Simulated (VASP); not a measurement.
# GePt (P4/mmm) in VASP: relaxation of cell and atoms with PBE

Aim: the relaxation of cell and atoms of GePt with PBE.

Program: VASP 6.6.1. These are calculated values, not measurements. Logs are shortened: lines on timing, memory, paths and dates and some standing lists are left out, and cuts for length are marked.

### Step 1. Starting point

The structure is tetragonal, space group P4/mmm (No. 123). The conventional cell has a = 3.009 Å, b = 3.009 Å, c = 3.165 Å, α = 90.00°, β = 90.00°, γ = 90.00°. Ge (site symmetry 4/mmm) is surrounded by 8 Pt at 2.65 Å and 4 Ge at 3.01 Å. Pt (site symmetry 4/mmm) is surrounded by 8 Ge at 2.65 Å and 4 Pt at 3.01 Å.

The cell was built by a generator and needn't be a form met in nature.

### Step 2. Relaxation of cell and atoms, PBE

Input file INCAR:

```
PREC = Normal
ENCUT = 520
EDIFF = 1E-4
ISMEAR = 0
SIGMA = 0.15
LREAL = F
LASPH = T
NELM = 60
ALGO = Fast
ISIF = 3
LWAVE = F
LCHARG = F
GGA = PE
IBRION = 2
NSW = 24
EDIFFG = -0.08
```

Input file KPOINTS:

```
Automatic mesh
0
Gamma
  7 7 7
```

Input file POSCAR:

```
GePt
1.0
    3.0085501900      0.0000000000      0.0000000000
    0.0000000000      3.0085501900      0.0000000000
    0.0000000000      0.0000000000      3.1647732800
Ge Pt
1 1
Direct
    0.0000000000      0.0000000000      0.0000000000
    0.5000000000      0.5000000000      0.5000000000
```

Potentials or basis: VASP PAW PBE potentials, release 64 (Ge_d, Pt).

The run is started by

```bash
> cat potpaw_PBE.64/Ge_d/POTCAR potpaw_PBE.64/Pt/POTCAR > POTCAR
> mpirun -np 1 vasp_std > vasp.out
```

OUTCAR:

```text
PREC = Normal
   ENCUT = 520
   EDIFF = 1E-4
   ISMEAR = 0
   LREAL = F
   LASPH = T
   NELM = 60
   ISIF = 3
   GGA = PE
   IBRION = 2
   NSW = 24
   EDIFFG = -0.08

 ion  position               nearest neighbor table
   1  0.000  0.000  0.000-   2 2.65   2 2.65   2 2.65   2 2.65   2 2.65   2 2.65   2 2.65   2 2.65

   2  0.500  0.500  0.500-   1 2.65   1 2.65   1 2.65   1 2.65   1 2.65   1 2.65   1 2.65   1 2.65

  LATTYP: Found a simple tetragonal cell.
 ALAT       =     3.0085501900
 C/A-ratio  =     1.0519263699

  Lattice vectors:

 A1 = (   3.0085501900,   0.0000000000,   0.0000000000)
 A2 = (   0.0000000000,   3.0085501900,   0.0000000000)
 A3 = (   0.0000000000,   0.0000000000,   3.1647732800)

Analysis of symmetry for initial positions (statically):
=====================================================================
 Subroutine PRICEL returns:
 Original cell was already a primitive cell.

 Routine SETGRP: Setting up the symmetry group for a
 simple tetragonal supercell.

 Subroutine GETGRP returns: Found 16 space group operations
 (whereof 16 operations were pure point group operations)
 out of a pool of 16 trial point group operations.

The static configuration has the point symmetry D_4h.

Analysis of symmetry for dynamics (positions and initial velocities):
=====================================================================
 Subroutine PRICEL returns:
 Original cell was already a primitive cell.

 Routine SETGRP: Setting up the symmetry group for a
 simple tetragonal supercell.

 Subroutine GETGRP returns: Found 16 space group operations
 (whereof 16 operations were pure point group operations)
 out of a pool of 16 trial point group operations.

The dynamic configuration has the point symmetry D_4h.

 Subroutine INISYM returns: Found 16 space group operations
 (whereof 16 operations are pure point group operations),
 and found     1 'primitive' translations

----------------------------------------------------------------------------------------

                                     Primitive cell

  volume of cell :      28.6455

  direct lattice vectors                    reciprocal lattice vectors
     3.008550190  0.000000000  0.000000000     0.332386012  0.000000000  0.000000000
     0.000000000  3.008550190  0.000000000     0.000000000  0.332386012  0.000000000
     0.000000000  0.000000000  3.164773280     0.000000000  0.000000000  0.315978401

  length of vectors
     3.008550190  3.008550190  3.164773280     0.332386012  0.332386012  0.315978401

  position of ions in fractional coordinates (direct lattice)
     0.000000000  0.000000000  0.000000000
     0.500000000  0.500000000  0.500000000

  ion indices of the primitive-cell ions
   primitive index   ion index
                 1           1
                 2           2

----------------------------------------------------------------------------------------

 KPOINTS: Automatic mesh

Automatic generation of k-mesh.
 Grid dimensions read from file:
 generate k-points for:    7    7    7

 Generating k-lattice:

  Cartesian coordinates                     Fractional coordinates (reciprocal lattice)
     0.047483716  0.000000000  0.000000000     0.142857143  0.000000000  0.000000000
     0.000000000  0.047483716  0.000000000     0.000000000  0.142857143  0.000000000
     0.000000000  0.000000000  0.045139772     0.000000000  0.000000000  0.142857143

  Length of vectors
     0.047483716  0.047483716  0.045139772

  Shift w.r.t. Gamma in fractional coordinates (k-lattice)
     0.000000000  0.000000000  0.000000000

 Subroutine IBZKPT returns following result:
 ===========================================

 Found     40 irreducible k-points:

 Following reciprocal coordinates:
            Coordinates               Weight
  0.000000  0.000000  0.000000      1.000000
  0.142857  0.000000  0.000000      4.000000
  0.285714  0.000000  0.000000      4.000000
  0.428571  0.000000  0.000000      4.000000
  0.142857  0.142857  0.000000      4.000000
  0.285714  0.142857  0.000000      8.000000
[... 16 lines left out ...]
  0.285714  0.000000  0.285714      8.000000
  0.428571  0.000000  0.285714      8.000000
 [... further k-points ...]
   k-points           NKPTS =     40   k-points in BZ     NKDIM =     40   number of bands    NBANDS=     16
   number of dos      NEDOS =    301   number of ions     NIONS =      2
   total plane-waves  NPLWV =   5832
   dimension x,y,z NGX =    18 NGY =   18 NGZ =   18
   dimension x,y,z NGXF=    36 NGYF=   36 NGZF=   36
   ions per type =               1   1
   NGX,Y,Z   is equivalent  to a cutoff of   9.95,  9.95,  9.46 a.u.
   NGXF,Y,Z  is equivalent  to a cutoff of  19.89, 19.89, 18.91 a.u.
 SYSTEM =  unknown system
   PREC   = normal    normal or accurate (medium, high low for compatibility)
   ISTART =      0    job   : 0-new  1-cont  2-samecut
   ICHARG =      2    charge: 1-file 2-atom 10-const
   ISPIN  =      1    spin polarized calculation?
   LNONCOLLINEAR =      F non collinear calculations
   LSORBIT =      F    spin-orbit coupling
   LASPH  =      T    aspherical Exc in radial PAW
   ENCUT  =  520.0 eV  38.22 Ry    6.18 a.u.   5.59  5.59  5.88*2*pi/ulx,y,z
   NELM   =     60;   NELMIN=  2; NELMDL= -5     # of ELM steps
   EDIFF  = 0.1E-03   stopping-criterion for ELM
   LREAL  =      F    real-space projection
   EDIFFG = -.8E-01   stopping-criterion for IOM
   NSW    =     24    number of steps for IOM
   IBRION =      2    ionic relax: 0-MD 1-quasi-New 2-CG
   NFREE  =      1    steps in history (QN), initial steepest desc. (CG)
   ISIF   =      3    stress and relaxation
   ISYM   =      2    0-nonsym 1-usesym 2-fastsym
   POTIM  = 0.5000    time-step for ionic-motion
   TEBEG  =    0.0;   TEEND  =   0.0 temperature during run
   PSTRESS=    0.0 pullay stress
   NELECT =      24.0000    total number of electrons
   NUPDOWN=      -1.0000    fix difference up-down
   EMIN   =  10.00;   EMAX   =-10.00  energy-range for DOS
   EFERMI =   0.00;   METHOD = LEGACY
   ISMEAR =     0;   SIGMA  =   0.15  broadening in eV -4-tet -1-fermi 0-gaus
   EFERMI_NEDOS =   21; number of points for ismear=-14 and -15
   IALGO  =     68    algorithm
   IMIX   =      4    mixing-type and parameters
     AMIX     =   0.40;   BMIX     =  1.00
     AMIX_MAG =   1.60;   BMIX_MAG =  1.00
  volume/ion in A,a.u.               =      14.32        96.65
  Fermi-wavevector in a.u.,A,eV,Ry     =   1.543333  2.916476 32.407385  2.381876
  Thomas-Fermi vector in A             =   2.649010
   LORBIT       =      0    0 simple, 1 ext, 2 COOP (PROOUT), +10 PAW based schemes
   GGA     = PE    functional components
   LHFCALC =     F    Hartree Fock is set to
   AEXX    =    0.0000 exact exchange contribution
   IVDW    =     0    specifies the selected vdW correction
   LEPSILON=     F    determine dielectric tensor
   LRPA    =     F    only Hartree local field effects (RPA)
 conjugate gradient relaxation of ions
 non-spin polarized calculation
 RMM-DIIS sequential band-by-band and
 Gauss-broadening in eV      SIGMA  =   0.15
  energy-cutoff  :      520.00
  volume of cell :       28.65
 maximum number of plane-waves:       785
   NGX = 11   NGY = 11   NGZ = 11

--------------------------------------- Ionic step        1  -------------------------------------------

 number of electron      24.0000002 magnetization

 Free energy of the ion-electron system (eV)
  ---------------------------------------------------
  ext. energy  EPLUGINS =         0.00000000
  ---------------------------------------------------
  free energy    TOTEN  =       -10.57766136 eV

  energy without entropy =      -10.56469873  energy(sigma->0) =      -10.57118004

 E-fermi :  11.7112     XC(G=0): -13.2698

 val. band max:       11.6573430472   @ k =   0.2857   0.2857   0.4286
 cond. band min:      11.7762264820   @ k =   0.1429   0.0000   0.1429
 fundamental gap:      0.1188834348
 Fermi energy:        11.7112016252

 k-point     1 :       0.0000    0.0000    0.0000
  band No.  band energies     occupation
      1     -13.6543      2.00000
      2     -13.6286      2.00000
      3     -13.5646      2.00000
      4     -13.5646      2.00000
      5     -13.5626      2.00000
      6      -2.6006      2.00000
[... 8 lines left out ...]
     15      17.1223      0.00000
     16      21.9927      0.00000
[... 420 lines left out ...]
  band No.  band energies     occupation
      1     -13.6131      2.00000
      2     -13.6103      2.00000
      3     -13.5904      2.00000
      4     -13.5731      2.00000
      5     -13.5351      2.00000
      6       1.0213      2.00000
[... 8 lines left out ...]
     15      17.9663      0.00000
     16      21.4988      0.00000

 [... further k-points ...]

------------------------ aborting loop because EDIFF is reached ----------------------------------------

  FORCE on cell =-STRESS in cart. coord.  units (eV):
  Direction    XX          YY          ZZ          XY          YZ          ZX
  --------------------------------------------------------------------------------------
  -------------------------------------------------------------------------------------
  Total        4.6865595      4.6865595      4.6682520      0.0000000     -0.0000000      0.0000000
  in kB      262.1244860    262.1244860    261.1005298      0.0000000     -0.0000000      0.0000000
  external PRESSURE =     261.7831672 kB  Pullay stress =       0.0000000 kB
[... 201 lines left out ...]
  energy  without entropy=      -10.8436344172  energy(sigma->0) =      -10.85020021

--------------------------------------- Ionic step        7  -------------------------------------------

 number of electron      23.9999991 magnetization

 Free energy of the ion-electron system (eV)
  ---------------------------------------------------
  ext. energy  EPLUGINS =         0.00000000
  ---------------------------------------------------
  free energy    TOTEN  =       -10.85742999 eV

  energy without entropy =      -10.84436401  energy(sigma->0) =      -10.85089700

 E-fermi :   9.5743     XC(G=0): -12.5531

 val. band max:        9.5249552546   @ k =   0.2857   0.2857   0.1429
 cond. band min:       9.6046488750   @ k =   0.4286   0.4286   0.4286
 fundamental gap:      0.0796936204
 Fermi energy:         9.5742955591

 k-point     1 :       0.0000    0.0000    0.0000
  band No.  band energies     occupation
      1     -15.4605      2.00000
      2     -15.4394      2.00000
      3     -15.4001      2.00000
      4     -15.3986      2.00000
      5     -15.3986      2.00000
      6      -3.2901      2.00000
[... 8 lines left out ...]
     15      13.7992      0.00000
     16      19.4802      0.00000
[... 420 lines left out ...]
  band No.  band energies     occupation
      1     -15.4326      2.00000
      2     -15.4276      2.00000
      3     -15.4178      2.00000
      4     -15.4040      2.00000
      5     -15.3802      2.00000
      6      -0.0875      2.00000
[... 8 lines left out ...]
     15      15.3396      0.00000
     16      19.1132      0.00000

 [... further k-points ...]

------------------------ aborting loop because EDIFF is reached ----------------------------------------

  FORCE on cell =-STRESS in cart. coord.  units (eV):
  Direction    XX          YY          ZZ          XY          YZ          ZX
  --------------------------------------------------------------------------------------
  -------------------------------------------------------------------------------------
  Total        0.0380957      0.0380957     -0.1245108      0.0000000      0.0000000      0.0000000
  in kB        1.8823528      1.8823528     -6.1522254      0.0000000      0.0000000      0.0000000
  external PRESSURE =      -0.7958399 kB  Pullay stress =       0.0000000 kB
[... 17 lines left out ...]
  FREE ENERGIE OF THE ION-ELECTRON SYSTEM (eV)
  ---------------------------------------------------
  free  energy   TOTEN  =       -10.8574299872 eV

  energy  without entropy=      -10.8443640083  energy(sigma->0) =      -10.85089700

 reached required accuracy - stopping structural energy minimisation
```

It took 74 s on 1 thread of AMD EPYC 7R43 (Zen 3), shared host; peak memory 0.1 GiB.

What came out:

* Free energy: -10.8574 eV
* Relaxed volume: 16.21 Å³/atom
* Relaxed cell: a = 3.136 Å, b = 3.136 Å, c = 3.298 Å, α = 90.00°, β = 90.00°, γ = 90.00°
* Space group after relaxing (to 0.05 Å): P4/mmm (No. 123)
* Energy gained by relaxing: 139.9 meV/atom
* Ionic steps: 7
* Pressure after relaxing: -0.1 GPa
* Band gap on the k mesh: none (metal or under the smearing width)

Stress tensor (GPa, compression positive):
```
 0.19  0.00  0.00
 0.00  0.19  0.00
 0.00  0.00 -0.62
```

Step by step:
| step | energy change (eV) | largest force (eV/Å) | pressure (GPa) | volume (Å³) |
| --- | --- | --- | --- | --- |
| 1 | 0.0000 | 0.0000 | 26.18 | 28.65 |
| 2 | 0.1408 | 0.0000 | -17.66 | 39.48 |
| 3 | -0.2800 | 0.0000 | -2.27 | 32.96 |
| 4 | -0.2805 | 0.0000 | -1.46 | 32.55 |
| 5 | -0.2719 | 0.0000 | 3.30 | 31.90 |
| 6 | -0.2791 | 0.0000 | 0.69 | 32.35 |
| 7 | -0.2798 | 0.0000 | -0.08 | 32.43 |

Final structure:
```xyz
2
Lattice="3.1356 0.0000 0.0000 0.0000 3.1356 0.0000 0.0000 0.0000 3.2979" Properties=species:S:1:pos:R:3 pbc="T T T"
Ge    0.0000    0.0000    0.0000
Pt    1.5678    1.5678    1.6490
```

Levels at points of the mesh, in eV from the Fermi level:
```
           k point  band 10  band 11  band 12  band 13  band 14  band 15
(0.00, 0.00, 0.00)    -2.39    -2.18     0.93     2.17     2.17     4.22
```

Caveat: the relaxation stopped at a loose force limit of 0.08 eV/Å, so its end isn't a converged minimum.
